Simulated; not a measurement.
# A Ga vacancy in wurtzite GaN, 95 atoms, charge 0

All numbers come from an electronic-structure code (PAW, plane waves, no spin–orbit coupling) at the single k point (¼, ¼, ¼) without its symmetry partners. The atoms were relaxed with PBEsol in a fixed cell; other functionals are single points on those atoms unless said otherwise. The valence top and gap of the host come from its small cell on a dense mesh, with the band extrema sought between the mesh points, lined up by the mean potential, PBEsol gap 1.87 eV, HSE06 gap 3.19 eV.

Relaxed structure:

```
Ga N
1.0
     9.54824    0.00000    0.00000
     0.00000   11.02535    0.00000
     0.00000    0.00000   10.37124
Ga N
47 48
Cartesian
  1.5953 0.9190 2.5919
  1.5866 0.9122 7.7745
  9.5472 3.6764 2.5933
  9.5480 3.6715 7.7730
  4.7753 0.9138 2.5882
  4.7756 0.9130 7.7769
  3.1886 3.6753 2.5903
  3.1546 3.6541 7.7624
  1.5913 6.4274 2.5878
  1.5892 6.4307 7.7807
  0.0004 9.1877 2.5905
  9.5480 9.1826 7.7800
  7.9548 0.9206 2.5941
  7.9623 0.9127 7.7747
  6.3570 3.6765 2.5979
  6.3936 3.6540 7.7671
  4.7746 6.4144 2.5880
  4.7745 6.4624 7.7681
  3.1837 9.1790 2.5915
  3.1808 9.1912 7.7761
  7.9570 6.4274 2.5887
  7.9579 6.4299 7.7797
  6.3669 9.1797 2.5928
  6.3686 9.1913 7.7761
  0.0016 1.8408 5.1772
  0.0011 1.8360 0.0007
  3.1990 1.8331 5.1862
  3.1836 1.8258 10.3664
  1.6020 4.6107 5.1904
  1.5863 4.5937 10.3667
  9.5463 7.3503 5.1837
  0.0004 7.3490 0.0014
  6.3540 1.8400 5.1851
  6.3677 1.8265 10.3686
  4.7746 4.5895 10.3502
  3.1725 7.3326 5.1908
  3.1775 7.3516 10.3678
  1.5877 10.0992 5.1861
  1.5912 10.1046 0.0003
  7.9353 4.6061 5.1888
  7.9627 4.5933 10.3697
  6.3727 7.3376 5.1877
  6.3720 7.3515 10.3686
  4.7764 10.0954 5.1802
  4.7754 10.1009 0.0003
  7.9619 10.1049 5.1855
  7.9589 10.1051 0.0010
  0.0017 1.8365 1.9531
  0.0013 1.8360 7.1323
  3.1875 1.8292 1.9405
  3.1820 1.8238 7.1363
  1.5892 4.5953 1.9402
  1.5863 4.5969 7.1378
  0.0009 7.3499 1.9517
  9.5482 7.3475 7.1366
  6.3635 1.8308 1.9431
  6.3686 1.8248 7.1369
  4.7738 4.5881 1.9364
  4.7754 4.5915 7.3867
  3.1793 7.3451 1.9428
  3.1760 7.3535 7.1387
  1.5938 10.1039 1.9515
  1.5881 10.1018 7.1371
  7.9590 4.5947 1.9435
  7.9630 4.5959 7.1383
  6.3703 7.3455 1.9435
  6.3726 7.3538 7.1378
  4.7753 10.0986 1.9521
  4.7749 10.1018 7.1345
  7.9572 10.1053 1.9523
  7.9615 10.1025 7.1371
  1.5915 0.9063 4.5442
  1.5881 0.9141 9.7267
  9.5474 3.6803 4.5456
  0.0000 3.6706 9.7245
  4.7759 0.9051 4.5422
  4.7749 0.9113 9.7263
  3.0394 3.5920 4.4855
  3.1741 3.6656 9.7299
  1.5836 6.4356 4.5415
  1.5887 6.4305 9.7278
  0.0004 9.1844 4.5429
  9.5480 9.1845 9.7312
  7.9633 0.9108 4.5455
  7.9601 0.9143 9.7272
  6.4959 3.5981 4.4915
  6.3747 3.6660 9.7344
  4.7716 6.5947 4.4835
  4.7740 6.4394 9.7346
  3.1779 9.1863 4.5440
  3.1811 9.1878 9.7278
  7.9611 6.4349 4.5427
  7.9588 6.4297 9.7281
  6.3741 9.1904 4.5450
  6.3673 9.1876 9.7281
```

Chemical potentials μ are those of reference phases of the elements at zero temperature by the same functional (the usual solids, diamond for C, grey Sn, and the molecules H2, N2, O2, F2, Cl2, Br2 and S8).

| functional | E(defect) − E(host) − Σ nμ + q·E_VBM (eV) | monopole (eV) | alignment (eV) | formation energy at E_F = VBM (eV) | moment (μB) | wall time, shared host |
| --- | --- | --- | --- | --- | --- | --- |
| PBEsol | 7.66 | 0.00 | 0.00 | 7.66 | 1.0 (absolute 3.1) | 15 s on NVIDIA GB300 (relaxation) |

(1) Estimate the formation energy and moment that HSE06 gives on these atoms.

HSE06 one-electron levels near the gap (the ten most localised at most), from the host's valence top:

```
level (eV)  spin  filling  atoms sharing it  element of the atom with most weight
     -0.29  down     1.00              59.7                                spread
     -0.28    up     1.00              60.9                                spread
     -0.19    up     1.00              59.6                                spread
     -0.18  down     1.00              59.5                                spread
      0.62  down     1.00               5.9                                     N
      1.53    up     0.00               2.2                                     N
      1.58  down     0.00               4.2                                     N
      1.82  down     0.00               3.0                                     N
```

PBEsol tends to spread a hole over several anions where a hybrid would trap it on one, and single points on PBEsol atoms lack that distortion.

All elements are taken at their own reference at once; growth conditions shift these energies, within the limits that competing phases set.

One k point and a cell of this size can leave errors of several tenths of an eV in such numbers.

Results:

(1) 8.15 eV at E_F = VBM, moment 1.0 (absolute 3.4) μB.
